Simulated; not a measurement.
**What DFT gives for CaVGeH**

```xyz
4
Lattice="2.0312 3.5181 0.0000 -2.0312 3.5181 0.0000 0.0000 0.0000 4.6971" Properties=species:S:1:pos:R:3 pbc="T T T"
V     0.0002    4.6907    2.6548
H     0.0002    4.6907    4.3651
Ge   -0.0002    2.3455    1.9930
Ca    0.0000    0.0000    0.0000
```

Level: PBE, no spin polarisation; 420 eV; 10×10×7 Γ-centred mesh; fermi-dirac occupations (width 0.1 eV); the program, fixed geometry.

(1) Where is the largest force?

(2) What happens at the Fermi level?

(3) Describe some of the short contacts.

(4) Is the cell too large or too small?

Origin: a known structure type with other elements, at an estimated volume, so it need not be a known compound. Caveats: no spin polarisation, so a magnetic state may lie lower.

Results:

(1) The largest is on V1: 0.91 eV/Å, components (0.00, 0.00, -0.91). It makes 180° with the line to a nearest neighbour, H2 at 1.71 Å, pointing away from it.

(2) It is a metal, with about 5.6 states/eV a cell as the mean within 0.25 eV of the Fermi level, mostly V d (83 %).

(3) V–H at 1.71 Å: least valence density 0.60 e/Å³ and ELF 0.34 there. Ca–H at 2.37 Å: least valence density 0.14 e/Å³ and ELF 0.08 there. Ge–V at 2.44 Å: least valence density 0.44 e/Å³ and ELF 0.47 there. These are pseudo-fields; inside the PAW spheres they differ from the all-electron ones.

(4) The pressure is 3.6 GPa (compression positive), so with the atoms held at these fractions the cell would first expand; the forces are large, so a full relaxation may end otherwise. The principal stresses 2.5, 2.5, 5.8 GPa differ, so its shape would change too.

Timing: the run behind this (4 atoms in its input) took 54 s of wall time on one thread (processor not recorded). The program was a development build.
